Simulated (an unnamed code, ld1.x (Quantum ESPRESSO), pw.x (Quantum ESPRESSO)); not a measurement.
Equation-of-state test of one PAW potential (C (Z = 6))

C (Z = 6), PAW, made with ld1.x (Quantum ESPRESSO) 7.5 (LDA (PW92), scalar-relativistic). Core [He], reference 2s2 2p1.75 (charge +0.25). Waves: 2s (bound): rcut 0.90, rcutus 1.00 bohr; 2s channel at 1.15 Ry: rcut 0.90, rcutus 1.00 bohr; 2p (bound): rcut 1.35, rcutus 1.45 bohr; 2p channel at 2.95 Ry: rcut 1.35, rcutus 1.45 bohr; 3d channel at 0.15 Ry: rcut 1.05, rcutus 1.40 bohr; 3d channel at 1.05 Ry: rcut 1.05, rcutus 1.40 bohr. Local part: all-electron potential smoothed inside 1.30 bohr (lloc = -1). Core correction: Bessel-smoothed model core inside 0.65 bohr. Augmentation charge: BG, radius 0.95 bohr.

Crystal test: bcc C in pw.x 7.5, no spin, 18³ k-points, Fermi–Dirac smearing 0.01 Ry, cutoffs 50/420 Ry. The reference is all-electron LAPW (unnamed code) with the same functional, mesh and smearing; V0 and B0 come from Birch–Murnaghan fits to the pressures at five volumes. Errors are pseudo minus all-electron; Δ is the rms difference of the E(V) curves that follow from these fits, minima aligned, over ±6 % about the mean V0. Mesh and smearing are coarse, so the numbers serve the comparison and aren't converged zero-temperature values; the lattice is a test structure that the element need not adopt.

All-electron: a0 = 2.329 Å (V0 = 6.32 Å³/atom), B0 = 221.9 GPa.

**Question.** How far does the potential miss the all-electron equation of state?

**Answer.** mean pressure error (GPa): +0.44; a0 (Å): 2.331; a0 error (%): +0.06; B0 error (%): +0.3; Δ (meV/atom): 0.5. Atomic configuration tests: test run stopped at test 3 of 9 (negative rho).

| V (Å³/atom) | P all-electron (GPa) | P pseudo (GPa) |
| --- | --- | --- |
| 5.884 | 18.18 | 18.74 |
| 6.039 | 10.98 | 11.48 |
| 6.194 | 4.60 | 5.04 |
| 6.349 | -1.05 | -0.68 |
| 6.504 | -6.05 | -5.71 |

**Question.** At the middle volume, how do free energy and pressure move when the wave cutoff is lowered (ecutrho held at 420 Ry)?

**Answer.**

```csv
cutoff (Ry),shift of F (meV/atom),shift of P (GPa)
22,+461.4,-33.79
30,+73.0,-8.24
40,+7.0,-0.50
```

The run at the middle volume (195 k-points, 5 iterations) took about 6.2 s on one core of a shared host (Neoverse-V1, 32 threads, 247 GiB, load 16).
